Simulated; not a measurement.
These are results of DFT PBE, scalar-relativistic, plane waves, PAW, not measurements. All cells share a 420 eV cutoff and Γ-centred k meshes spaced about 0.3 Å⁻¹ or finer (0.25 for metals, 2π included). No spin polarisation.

Structures of HfZr4C3, relaxed with PBE:

#1.

Space group R-3m:H (No. 166). a = 3.334 Å, b = 3.334 Å, c = 40.274 Å, α = 90.00°, β = 90.00°, γ = 120.00°
```json
{"atom": "Zr", "site": "6c", "symmetry": "3m", "x": "0.6667", "y": "0.3333", "z": "0.7302"}
{"atom": "Zr", "site": "6c", "symmetry": "3m", "x": "0.3333", "y": "0.6667", "z": "0.8644"}
{"atom": "Hf", "site": "3a", "symmetry": "-3m", "x": "0.0000", "y": "0.0000", "z": "0.0000"}
{"atom": "C", "site": "6c", "symmetry": "3m", "x": "0.0000", "y": "0.0000", "z": "0.7006"}
{"atom": "C", "site": "3b", "symmetry": "-3m", "x": "0.6667", "y": "0.3333", "z": "0.8333"}
```

#2.

Space group R-3m:H (No. 166). a = 3.328 Å, b = 3.328 Å, c = 39.929 Å, α = 90.00°, β = 90.00°, γ = 120.00°
```json
{"atom": "Zr", "site": "6c", "symmetry": "3m", "x": "0.0000", "y": "0.0000", "z": "0.8003"}
{"atom": "Zr", "site": "6c", "symmetry": "3m", "x": "0.6667", "y": "0.3333", "z": "0.7340"}
{"atom": "Hf", "site": "3a", "symmetry": "-3m", "x": "0.0000", "y": "0.0000", "z": "0.0000"}
{"atom": "C", "site": "6c", "symmetry": "3m", "x": "0.3333", "y": "0.6667", "z": "0.7639"}
{"atom": "C", "site": "3b", "symmetry": "-3m", "x": "0.6667", "y": "0.3333", "z": "0.8333"}
```

#3.

Space group C2/m (No. 12). a = 10.515 Å, b = 4.659 Å, c = 7.381 Å, α = 90.00°, β = 134.34°, γ = 90.00°
```json
{"atom": "Zr", "site": "4i", "symmetry": "m", "x": "0.7819", "y": "0.0000", "z": "0.3832"}
{"atom": "Zr", "site": "4i", "symmetry": "m", "x": "0.9102", "y": "0.5000", "z": "0.2171"}
{"atom": "Hf", "site": "2a", "symmetry": "2/m", "x": "0.0000", "y": "0.0000", "z": "0.0000"}
{"atom": "C", "site": "2b", "symmetry": "2/m", "x": "0.0000", "y": "0.5000", "z": "0.0000"}
{"atom": "C", "site": "4i", "symmetry": "m", "x": "0.8006", "y": "0.5000", "z": "0.3990"}
```

With PBE the energies per atom relative to #1 are: #2 +71 meV, #3 +45 meV.

Problem. Does r2SCAN, as single points on these cells at 500 eV, keep the order?

Solution. The order stays #1 < #3 < #2.

| cell | group | coarse PBE screen (meV/atom, to 10) | PBE, fine mesh (meV/atom) | r2SCAN at the PBE cell (meV/atom) | r2SCAN pressure (GPa) | gap PBE (eV) | gap r2SCAN (eV) |
| --- | --- | --- | --- | --- | --- | --- | --- |
| #1 | R-3m | 0 | 0 | 0 | -0.2 | 0.00 | 0.00 |
| #2 | R-3m | 60 | 71 | 71 | 0.0 | 0.00 | 0.00 |
| #3 | C2/m | 40 | 45 | 47 | -0.2 | 0.00 | 0.00 |

Energies count from #1, gaps are read on the mesh, and pressure is positive in compression.

For metals, differences of a few meV/atom aren't resolved. Spin–orbit coupling, which can matter for Hf, is left out. Trial moments fell under 0.15 μB along the way in R-3m and C2/m; another start might hold them. Cells relaxed within their symmetry can be saddle points.

Wall time of the runs with 8 atoms in the input, where recorded: PBE single point (3 runs), 43 to 58 s each; r2SCAN single point (3 runs), 85 s to 2.8 min each; PBE cell relaxation (3 runs), 3.6 to 6.1 min each. They ran on one thread of Arm Neoverse V2. Launch command: `dft run input.yaml --threads 1 --pin off --max-ram 2560MiB --backend cpu --events-out ev --progress --plain --runs-dir out`. Each time covers all that its run computed. The hosts were shared with other jobs. The program was a development build.
